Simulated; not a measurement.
# Ir2Ru: rattling a relaxed structure

The structure comes from a generated guess, relaxed at this level; another structure or a mixture of phases may lie lower.

All numbers below come from DFT PBE, scalar-relativistic, plane waves, PAW. Plane waves to 420 eV, a k mesh through Γ of 18×18×8 on the computed 3-atom cell and Gaussian smearing (0.10 eV); no spin polarisation.

The cell below (3 atoms, space group P-3m1 (No. 164)) is relaxed within its symmetry.

```
Ru Ir
1.0
     2.72052    0.00000    0.00000
    -1.36026    2.35604    0.00000
     0.00000    0.00000    6.67436
Ru Ir
1 2
Direct
  0.00000 0.00000 0.00000
  0.33333 0.66667 0.67198
  0.66667 0.33333 0.32802
```

For the test a repeat of it with 6 atoms (edges 2.72, 4.71, 6.67 Å) was strained at random (σ = 1.5 % a component), the atoms were moved at random (σ = 0.05 Å), and all was relaxed again on a coarse 8×6×4 mesh (in the run’s order of axes) with 0.20 eV smearing, with no symmetry imposed.

Spin–orbit coupling, which can matter for Ir, is left out.

Question: Does it come back?

Answer: It returns, within 1 meV/atom of the unmoved cell on that mesh and with the same symmetry when read at 0.1 Å (C2/m at 0.01 Å, so small strains and shifts remain). No instability shows in this cell; modes of other wave vectors, which need another repeat, aren't tested.

Wall-clock times, where recorded: PBE single point (6 atoms), 6.6 s; PBE cell relaxation (2 runs, 3 to 6 atoms), 37 s to 1.7 min each. They ran on one thread of Intel Xeon 6975P-C (Granite Rapids). The times give a sense of scale, and aren't a controlled comparison. The hosts were shared, and the program was a development build.
